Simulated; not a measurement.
input.yaml

```yaml
crystal:
  lattice:
    - [-3.2825988603, 3.1763352728, 1.6445006415]
    - [3.1763352728, -3.2825988603, 1.6445006415]
    - [3.1775394654, 3.1775394654, -1.8391225966]
  atoms:
    - { symbol: Cd, position: [0.996786126, 0.003213874, 1.0] }
    - { symbol: Cd, position: [0.753213874, 0.246786126, 0.5] }
hamiltonian:
  xc: blyp
  pseudopotentials:
    kind: paw
    paw:
      Cd: "pseudopotentials/Cd.paw"
basis:
  ecutwfc: 420
  fft_grid_basis: typed
kpoints:
  mp_grid: { grid: [13, 13, 9], shift: [0, 0, 0] }
magnetization:
  spin_polarized: false
scf:
  occupations: { method: fermi_dirac, width: 0.1 }
  lower_state_search: "off"
output:
  stress: true
  write_density: true
  write_potential: true
  elf: true
  volumetric_format: npy
```

and its output:

```
Engine: dft, aarch64-unknown-linux-gnu
Pseudopotentials: kind: paw
Pseudopotential: Cd, paw, valence charge 20, recommended cutoff 420 eV (normal) 
Functional definition: BLYP
  parameter beta = 0.0042
  parameter a = 0.04918
  parameter b = 0.132
  parameter c = 0.2533
  parameter d = 0.349
  exchange = b88_x(beta = beta)
  correlation = lyp_c(a = a, b = b, c = c, d = d)
Crystal: 2 atoms, lattice volume = 66.240 Å³
Basis set: ecut = 420 eV, 1297 PW (Γ), exchange–correlation on 72×72×72 points (8 copies of the dense FFT grid, shifted against one another)
Bands: 24, of which v1, the nominal top of the filled ones, is band 20 counted from 1 (19 counted from 0)
Symmetry: 4 space group operations
Space group: C2/c (ITA 15), of the structure as read, at distance tolerance 4.0e-5 Å
k-points: 413 of 1521
Non-local potential: Cd, projectors of the file, l = 0: 3, l = 1: 2, l = 2: 2, l = 3: 1
PAW form: soft (Blöchl's): semilocal exchange-correlation on the pseudo side does not see the compensation charge
PAW frozen core: Cd, regenerated for the run's functional, and the local potential with it (the file was generated under x = pbe(κ = 0.804, μ = 0.2195149727645171), c = pbe(β = 0.06672455060314922))
PAW one-centre angular grid: Cd, 590 points (default); XC on 64 Gauss nodes
Initial density: superposition of atomic densities (neutral atoms: chi_scale 0, normalization atom), corrected by the library's trained network
Initial wavefunctions: pseudopotential atomic-orbital guess
Functional: x = b88, c = lyp
SCF iter   1: F=—  HF=-16540.121907 eV  |F-HF|=—  |Δ(HF+E_count)|=         —  Δρ=4.84e-3  dr2=1.18e-2  ethr=1.77e-3  ⟨swp⟩=5.2  Hψ=38523  notcnv=0
SCF iter   2: F=—  HF=-16540.125195 eV  |F-HF|=—  |Δ(HF+E_count)|=   3.29e-3  Δρ=3.01e-3  dr2=4.86e-3  ethr=2.96e-5  ⟨swp⟩=2.0  Hψ=20789  notcnv=0
SCF iter   3: F=—  HF=-16540.124435 eV  |F-HF|=—  |Δ(HF+E_count)|=   7.59e-4  Δρ=2.37e-3  dr2=2.48e-3  ethr=1.21e-5  ⟨swp⟩=2.0  Hψ=18181  notcnv=0
SCF iter   4: F=—  HF=-16540.123708 eV  |F-HF|=—  |Δ(HF+E_count)|=   7.27e-4  Δρ=6.57e-4  dr2=1.87e-4  ethr=6.21e-6  ⟨swp⟩=2.0  Hψ=14042  notcnv=0
SCF iter   5: F=—  HF=-16540.123649 eV  |F-HF|=—  |Δ(HF+E_count)|=   5.96e-5  Δρ=9.08e-5  dr2=3.61e-6  ethr=4.67e-7  ⟨swp⟩=2.1  Hψ=14559  notcnv=0
SCF iter   6: F=—  HF=-16540.123647 eV  |F-HF|=—  |Δ(HF+E_count)|=   1.20e-6  Δρ=6.66e-6  dr2=2.95e-8  ethr=2.50e-10  ⟨swp⟩=6.7  Hψ=64810  notcnv=0
SCF iter   7: F=-16540.123647 eV  HF=-16540.123647 eV  |F-HF|=5.86e-10  |Δ(HF+E_count)|=   7.45e-9  Δρ=1.17e-6  dr2=1.36e-9  ethr=7.37e-11  ⟨swp⟩=5.0  Hψ=55132  notcnv=0
SCF 1 converged in 7 iterations: F = -16540.123647 eV  dr2 = 1.36e-9
SCF converged after 7 iterations
Free energy (F): -16540.123647 eV
Harris-Foulkes:  -16540.123647 eV  (|F-HF|=5.86e-10)
Internal energy: -16540.098715 eV  (E = F + TS)
E sigma→0 (E₀):  -16540.111181 eV
Entropy (-TS):   -0.024932 eV (-12.466 meV/atom)
Fermi energy:    8.509553 eV
--- Per-component energies (eV) ---
  E_band       = -1012.164807
  E_kinetic    = 1009.808011
  E_local      = -7297.371836  (includes V_loc(G=0)·N_el)
  E_nonlocal   = 57.965874
  E_hartree    = 3362.253749
  E_xc         = -348.811733
  E_vxc        = -435.670601  (∫ρ·V_xc dr)
  E_paw        = -8200.036968  (= ΣΔE_a)
  E_vpaw       = -1071.403002  (= ΣTr[D̂ρ^β])
  E_aug_tail   = 0.000026  (compensation charges beyond the density's cutoff)
  E_ewald      = -5124.066837
  E_core_change = 0.160998  (= ΣΔE_core)
  E_smearing   = -0.024932  (= −TS)
  E_closure    = 0.000000  (closes the sum)
  Σ components = -16540.123647   (vs F -16540.123647, Δ=0.00e0)
--- Stress (GPa, compression-positive) ---
       -1.132543       0.049442       0.056857
        0.049442      -1.132543       0.056857
        0.056857       0.056857      -1.255050
  P = ⅓ Tr σ = -1.1734 GPa (-11.734 kbar)
--- Band table (eV; the first three rows and the last of 413) ---
  k-point 0: bands = ["-94.0440", "-94.0432", "-55.0852", "-55.0847", "-55.0773", "-55.0762", "-55.0760", "-55.0757", "-0.3292", "-0.2445", "-0.2274", "-0.2165", "0.2221", "0.2243", "0.2377", "0.2404", "0.3352", "0.5023", "2.2013", "9.2004", "9.7280", "10.1866", "14.2876", "17.0948"]
  k-point 1: bands = ["-94.0440", "-94.0432", "-55.0849", "-55.0845", "-55.0775", "-55.0767", "-55.0757", "-55.0757", "-0.3153", "-0.2474", "-0.2281", "-0.1973", "0.2073", "0.2161", "0.2484", "0.2567", "0.3237", "0.4792", "2.3028", "8.3361", "9.8643", "10.7673", "14.8227", "16.5220"]
  k-point 2: bands = ["-94.0439", "-94.0433", "-55.0843", "-55.0838", "-55.0782", "-55.0777", "-55.0757", "-55.0755", "-0.2814", "-0.2546", "-0.2233", "-0.1413", "0.1767", "0.2128", "0.2557", "0.2816", "0.2910", "0.4224", "2.6092", "7.0633", "10.2647", "11.3866", "15.2664", "15.4363"]
  k-point 412: bands = ["-94.0436", "-94.0436", "-55.0856", "-55.0855", "-55.0765", "-55.0762", "-55.0759", "-55.0755", "-0.2617", "-0.2468", "-0.0485", "-0.0318", "0.1281", "0.1395", "0.2276", "0.2313", "0.2499", "0.2597", "5.4227", "5.7457", "7.4118", "7.7377", "17.3895", "17.6255"]
```

Time and hardware: the BLYP equation of state behind this (2 atoms in its input) took 18 s (wall time) on 2 threads of Arm Neoverse V2. The host was shared, so the time is rough. The program was a development build.
